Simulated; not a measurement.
## GeS2: Electric field gradients

The cell is a structure deposited in the COD, ions relaxed with PBE at fixed cell.

```xyz
18
Lattice="0.0000 11.1700 3.4300 5.8300 0.0000 3.4300 5.8300 11.1700 0.0000" Properties=species:S:1:pos:R:3 pbc="T T T"
Ge    0.0000    0.0000    0.0409
Ge    2.9150    5.5850    1.7559
Ge    7.2644    3.1032    3.3439
Ge    4.3956   19.2368    3.3439
Ge    7.3106    8.6882    5.0589
Ge    4.3494   13.6518    5.0589
S     6.3781   12.8542    1.4163
S     5.2819    9.4858    1.4163
S     2.3669    7.2692    3.1313
S     3.4631    3.9008    3.1313
S     7.7298   10.7537    5.7787
S     3.9302   11.5863    5.7787
S     6.8452    5.1687    4.0637
S     4.8148   17.1713    4.0637
S     6.5134   14.0331    4.6836
S     5.1466    8.3069    4.6836
S     8.0616    8.4481    2.9686
S     3.5984   13.8919    2.9686
```

Atom numbers follow the list; atoms alike are taken as one site, whose name carries the number of the first.

Level of theory: DFT, PBE, plane waves and PAW, with spin–orbit coupling, 420 eV cutoff, Γ-centred 6×6×6 k-points, Fermi–Dirac smearing 0.02 eV.

C_Q = eQV_zz/h, which is 24.18 MHz for Q = 1 b and V_zz = 10²¹ V/m²; η = (V_xx − V_yy)/V_zz. Directions are in the Cartesian axes of the cell vectors above, for the atom listed; none is given where the gradient is under 0.02 or η is above 0.95.

**Question.** What field gradients does the calculation give at each kind of site?

**Answer.** 

```json
{"site": "Ge1", "first atom": "1", "first shell": "4 S at 2.24–2.25 Å", "V_zz (10²¹ V/m²)": "-2.23", "η": "0.04", "direction of V_zz (x, y, z)": "0.99 -0.11 0.00"}
{"site": "Ge3", "first atom": "3", "first shell": "4 S at 2.23–2.25 Å", "V_zz (10²¹ V/m²)": "-1.51", "η": "0.24", "direction of V_zz (x, y, z)": "-0.35 0.79 0.50"}
{"site": "S7", "first atom": "7", "first shell": "2 Ge at 2.24–2.25 Å, angle 99°", "V_zz (10²¹ V/m²)": "-18.95", "η": "0.41", "direction of V_zz (x, y, z)": "0.90 -0.41 0.12"}
{"site": "S11", "first atom": "11", "first shell": "2 Ge at 2.23–2.25 Å, angle 100°", "V_zz (10²¹ V/m²)": "-20.2", "η": "0.42", "direction of V_zz (x, y, z)": "0.37 -0.35 0.86"}
{"site": "S15", "first atom": "15", "first shell": "2 Ge at 2.23 Å, angle 101°", "V_zz (10²¹ V/m²)": "-19.29", "η": "0.36", "direction of V_zz (x, y, z)": "-0.20 0.98 -0.03"}
```

At S7, S11 and S15 V_zz stands upright on the plane of its two bonds (within 4°) in each case.

The database positions were far from equilibrium, so the relaxed structure may not be the compound's real one.

Time and hardware: the run behind this (18 atoms in its input) took 11 min of wall time on 4 threads of Intel Xeon Platinum 8488C (Sapphire Rapids), with a peak memory of 7.6 GiB. Command: `dft run input.yaml --threads 4 --pin off --max-ram 8192MiB --backend cpu --events-out ev --progress --plain --runs-dir out`. The host was shared, so the time is rough. The program was a development build.
